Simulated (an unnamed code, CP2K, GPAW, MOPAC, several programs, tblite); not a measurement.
## Ge2TeS (ordering on rocksalt) from semi-empirical methods to plane-wave DFT

Ge2TeS as one 4-atom ordering (R-3m) on the rocksalt lattice, relaxed with r2SCAN in the unnamed code, was computed with several methods. It is trigonal, R-3m (No. 166); a = 4.037 Å, c = 19.597 Å in the conventional setting, 23.05 Å³ an atom. Around S lie 6 Ge at 2.75 Å; around Te lie 6 Ge at 2.95 Å; around Ge lie 3 S at 2.75 Å and 3 Te at 2.95 Å. Simulation only: spin-unpolarised, and no claim that this is the phase found in nature.

```
S Te Ge
1.0
     2.01870    1.16550    6.53247
    -2.01870    1.16550    6.53247
     0.00000   -2.33100    6.53247
S Te Ge
1 1 2
Direct
  0.00000 0.00000 0.00000
  0.50000 0.50000 0.50000
  0.25866 0.25866 0.25866
  0.74134 0.74134 0.74134
```

Gaps and times are for a single point on this cell; volume and bulk modulus come from each method's own relaxation or energy curve at fixed shape, which is too stiff where a cell has free coordinates or axes. Times are rough, from shared hosts (Arm Neoverse V1), and each method has its own mesh and cell size. A double dagger marks a value from a curve with shape and coordinates held. A star marks a curve whose lowest point is an end point. PM6 (MOPAC), PM7 (MOPAC), GFN1-xTB (tblite), GFN2-xTB (tblite) treat a cluster of cells at its zone centre, which samples few k points: where these miss a band edge, the gap comes out too large for that reason alone. Gaps from k meshes are read at a limited set of points (mesh, symmetry points, PBE's band edges), so each method's own least gap may be somewhat smaller. xTB and the PM methods were fitted mostly to molecules, and can miss a solid's gap by electronvolts. Minimal bases can be far off for gaps. Curves at held shape can't give the bulk modulus of a layered or molecular crystal, so none is listed. GLLB-SC's gap includes the derivative discontinuity. d marks a direct gap, i an indirect one (no mark: not told apart), a dash a value that wasn't computed or didn't pass its checks.

```json
{"method": "light PBE (260 eV and a coarse mesh)", "kind": "light plane-wave", "gap (eV)": "0.22 d", "own volume (Å³/atom)": "–", "bulk modulus (GPa)": "–", "atoms computed": "4", "processor time": "2 s"}
{"method": "PBE/single zeta (GPAW)", "kind": "small basis", "gap (eV)": "0.28 d", "own volume (Å³/atom)": "–", "bulk modulus (GPa)": "–", "atoms computed": "4", "processor time": "–"}
{"method": "PM6 (MOPAC)", "kind": "semi-empirical", "gap (eV)": "3.20", "own volume (Å³/atom)": "–", "bulk modulus (GPa)": "–", "atoms computed": "108", "processor time": "–"}
{"method": "PBE", "kind": "semilocal", "gap (eV)": "0.22 d", "own volume (Å³/atom)": "23.47", "bulk modulus (GPa)": "–", "atoms computed": "4", "processor time": "12 s"}
{"method": "GFN1-xTB (tblite)", "kind": "tight binding", "gap (eV)": "0", "own volume (Å³/atom)": "20.95*‡", "bulk modulus (GPa)": "–", "atoms computed": "108", "processor time": "–"}
{"method": "PBE/SZV (CP2K)", "kind": "small basis", "gap (eV)": "0.22 i", "own volume (Å³/atom)": "23.90‡", "bulk modulus (GPa)": "–", "atoms computed": "4", "processor time": "–"}
{"method": "PM7 (MOPAC)", "kind": "semi-empirical", "gap (eV)": "5.71", "own volume (Å³/atom)": "–", "bulk modulus (GPa)": "–", "atoms computed": "108", "processor time": "–"}
{"method": "PBE/DZVP (CP2K)", "kind": "small basis", "gap (eV)": "0.22 d", "own volume (Å³/atom)": "23.80‡", "bulk modulus (GPa)": "–", "atoms computed": "4", "processor time": "–"}
{"method": "GFN2-xTB (tblite)", "kind": "tight binding", "gap (eV)": "0", "own volume (Å³/atom)": "–", "bulk modulus (GPa)": "–", "atoms computed": "108", "processor time": "–"}
{"method": "r2SCAN", "kind": "semilocal", "gap (eV)": "0.28 d", "own volume (Å³/atom)": "23.05", "bulk modulus (GPa)": "–", "atoms computed": "4", "processor time": "29 s"}
{"method": "GLLB-SC (GPAW)", "kind": "model potential", "gap (eV)": "0.53", "own volume (Å³/atom)": "–", "bulk modulus (GPa)": "–", "atoms computed": "4", "processor time": "–"}
```

Against r2SCAN (0.28 eV) and with closed or daggered gaps left aside, the nearest gap at the points sampled is that of PBE/single zeta (GPAW) (0.00 eV) and the farthest that of PM7 (MOPAC) (+5.43 eV). r2SCAN is only a yardstick of convenience: semilocal gaps usually lie below measured ones, which GLLB-SC and hybrids aim to mend.

Volumes against r2SCAN's: PBE +1.8 %.

Spin-orbit coupling is left out, which matters wherever the heavy atoms make up the band edges.
